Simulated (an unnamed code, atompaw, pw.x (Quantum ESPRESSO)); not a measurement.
**From atom to crystal: PAW (atompaw) potential for Mn**

| Quantity | Value |
| --- | --- |
| Element | manganese |
| Generator | atompaw 4.2.0.5 |
| Type | PAW |
| Functional | PBE |
| Relativity | scalar-relativistic |
| Frozen core | [Ne] |
| Valence charge | 15 |
| Reference configuration | 3s2 3p6 3d5 4s2 4p0 |
| Partial waves | 3s (bound): rc 1.55 bohr; 4s (bound): rc 1.80 bohr; 3p (bound): rc 1.40 bohr; 4p (bound, empty): rc 1.80 bohr; 3d (bound): rc 1.80 bohr; 3d channel at 4.45 Ry: rc 1.80 bohr |
| Local potential | bessel scheme, radius 1.25 bohr |
| Core correction | smooth core density matched at 1.55 bohr |
| Augmentation charge | sinc compensation charge, radius 1.65 bohr; PAW radius 1.80 bohr; waves and projectors: custom rrkj vanderbiltortho |

Crystal test: bcc Mn in pw.x 7.5, no spin, 16³ k-points, Fermi–Dirac smearing 0.01 Ry, cutoffs 100/900 Ry. The reference is all-electron LAPW (unnamed code) with the same functional, mesh and smearing; V0 and B0 come from Birch–Murnaghan fits to the pressures at five volumes. Errors are pseudo minus all-electron; Δ is the rms difference of the E(V) curves that follow from these fits, minima aligned, over ±6 % about the mean V0. Mesh and smearing are coarse, so the numbers serve the comparison and aren't converged zero-temperature values; the lattice is a test structure that the element need not adopt. Spin polarisation and strong correlation are left out, which matters for this element.

All-electron: a0 = 2.787 Å (V0 = 10.82 Å³/atom), B0 = 273.1 GPa.

Q: How far does the potential miss the all-electron equation of state?

A: mean pressure error (GPa): +9.12; a0 (Å): 2.817; a0 error (%): +1.08; B0 error (%): -4.7; Δ (meV/atom): 20.7. This is a poor potential for the solid.

```
V (Å³/atom)  P all-electron (GPa)  P pseudo (GPa)
     10.270                 16.05           26.54
     10.540                  7.62           17.37
     10.810                  0.27            9.33
     11.080                 -6.15            2.28
     11.351                -11.73           -3.89
```

Q: At the middle volume, how do free energy and pressure move when the wave cutoff is lowered (ecutrho held at 900 Ry)?

A:

| cutoff (Ry) | shift of F (meV/atom) | shift of P (GPa) |
| --- | --- | --- |
| 45 | +195.8 | -4.51 |
| 60 | +74.9 | -2.15 |
| 80 | +9.6 | +0.01 |

Input at the middle volume:

```
&control
  calculation='scf', prefix='x', pseudo_dir='./', outdir='./tmp', tstress=.true., disk_io='none'
/
&system
  ibrav=0, nat=1, ntyp=1, ecutwfc=100, ecutrho=900, nbnd=15,
  occupations='smearing', smearing='fd', degauss=0.01
/
&electrons
  conv_thr=1e-09, mixing_beta=0.4, electron_maxstep=70
/
ATOMIC_SPECIES
Mn 1.0 Mn.UPF
CELL_PARAMETERS angstrom
  -1.39290629 1.39290629 1.39290629
  1.39290629 -1.39290629 1.39290629
  1.39290629 1.39290629 -1.39290629
ATOMIC_POSITIONS crystal
Mn 0.0000 0.0000 0.0000
K_POINTS automatic
16 16 16 0 0 0
```

```bash
pw.x < Mn.scf.in > Mn.scf.out
```

Lines of the output:

```
Message from routine setup:
     using ibrav=0 with symmetry is DISCOURAGED, use correct ibrav instead
     lattice parameter (alat)  =       4.5591  a.u.
     unit-cell volume          =      72.9495 (a.u.)^3
     number of electrons       =        15.00
     number of Kohn-Sham states=           15
     kinetic-energy cutoff     =     100.0000  Ry
     charge density cutoff     =     900.0000  Ry
     scf convergence threshold =      1.0E-09
     Exchange-correlation= SLA PW PBX PBC
     number of k points=   145  Fermi-Dirac smearing, width (Ry)=  0.0100
     iteration #  1     ecut=   100.00 Ry     beta= 0.40
     total energy              =    -286.47884704 Ry
     estimated scf accuracy    <       0.07111829 Ry
     iteration #  2     ecut=   100.00 Ry     beta= 0.40
     total energy              =    -286.49982603 Ry
     estimated scf accuracy    <       0.01220505 Ry
     iteration #  3     ecut=   100.00 Ry     beta= 0.40
     total energy              =    -286.50277997 Ry
     estimated scf accuracy    <       0.00231513 Ry
     iteration #  4     ecut=   100.00 Ry     beta= 0.40
     total energy              =    -286.50289351 Ry
     estimated scf accuracy    <       0.00010660 Ry
     iteration #  5     ecut=   100.00 Ry     beta= 0.40
     total energy              =    -286.50290866 Ry
     estimated scf accuracy    <       0.00001149 Ry
     iteration #  6     ecut=   100.00 Ry     beta= 0.40
     total energy              =    -286.50291005 Ry
     estimated scf accuracy    <       0.00000106 Ry
     iteration #  7     ecut=   100.00 Ry     beta= 0.40
     total energy              =    -286.50291037 Ry
     estimated scf accuracy    <       0.00000005 Ry
     iteration #  8     ecut=   100.00 Ry     beta= 0.40
     total energy              =    -286.50291039 Ry
     estimated scf accuracy    <          1.7E-09 Ry
     iteration #  9     ecut=   100.00 Ry     beta= 0.40
     the Fermi energy is    20.6452 ev
!    total energy              =    -286.50291039 Ry
     estimated scf accuracy    <          3.7E-10 Ry
     smearing contrib. (-TS)   =      -0.00922297 Ry
     convergence has been achieved in   9 iterations
          total   stress  (Ry/bohr**3)                   (kbar)     P=       93.33
     Message from routine punch:
     Nothing written, as per user request (disk_io='none')
```

The run at the middle volume (145 k-points, 9 iterations) took about 25 s on one core of a shared host (Intel(R) Xeon(R) 6975P-C, 192 threads, 1488 GiB, load 57).
